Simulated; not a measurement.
**Relaxing HfSi2**

All numbers below come from an electronic-structure code, DFT PBE, scalar-relativistic, plane waves, PAW. Cutoff 420 eV, Γ-centred k mesh, Gaussian smearing, no spin polarisation in the final step.

HfSi2 was placed on the ThSi2 structure type (I4_1/amd, No. 141), with Hf in place of Th, at a guessed volume.

```
CELL_PARAMETERS angstrom
-1.91767 1.91767 6.66768
1.91767 -1.91767 6.66768
1.91767 1.91767 -6.66768
ATOMIC_POSITIONS crystal
Hf 0.00000 0.00000 0.00000
Hf 0.75000 0.25000 0.50000
Si 0.41650 0.41650 0.00000
Si 0.16650 0.66650 0.50000
Si 0.33350 0.83350 0.50000
Si 0.58350 0.58350 0.00000
```

Cell and atoms relax at zero pressure; the relaxation can't lower the symmetry of the start. After a coarse first stage the cell is made exact in the group found at 0.06 Å.

The zero of energy is the elements' standard structures at the same level; no fitted shifts are applied.

(1) What does it relax into?

(2) What are its volume, energy, density and gap?

## Answers

(1) It keeps I4_1/amd (No. 141). The result has the ThSi2 structure. Conventional cell: a = 3.591 Å, c = 15.881 Å. Around Hf lie 8 Si at 2.82 Å, 4 Si at 3.28 Å and 4 Hf at 3.59 Å; Si is coordinated by 3 Si at 2.34–2.46 Å and 4 Hf at 2.82 Å.

Space group I4_1/amd:1 (No. 141). a = 3.591 Å, b = 3.591 Å, c = 15.881 Å, α = 90.00°, β = 90.00°, γ = 90.00°
| atom | site | symmetry | x | y | z |
| --- | --- | --- | --- | --- | --- |
| Hf | 4a | -4m2 | 0.0000 | 0.0000 | 0.0000 |
| Si | 8e | 2mm. | 0.0000 | 0.0000 | 0.4225 |

(2) The volume per atom is 17.07 Å³, the density is 7.61 g/cm³ and the energy over the elements is -0.18 eV/atom. The gap on the 14×14×14 mesh is 0 eV (a metal).

The final run used a 14×14×14 mesh on its 6-atom cell and 0.10 eV smearing. The k mesh leaves about 4 meV/atom of noise in metals. Spin–orbit coupling is left out. A structure relaxed within its symmetry needn't be a true minimum.

Time and hardware: 5 timed runs behind this (inputs of 2 to 6 atoms) took 1.4 s to 4.6 min of wall time each (median 16 s), on one thread (processor not recorded). For example: PBE single point, 6.9 s; PBE cell relaxation (2 runs), 85 s to 4.6 min each. The times give a sense of scale, and aren't a controlled comparison. The program was a development build.
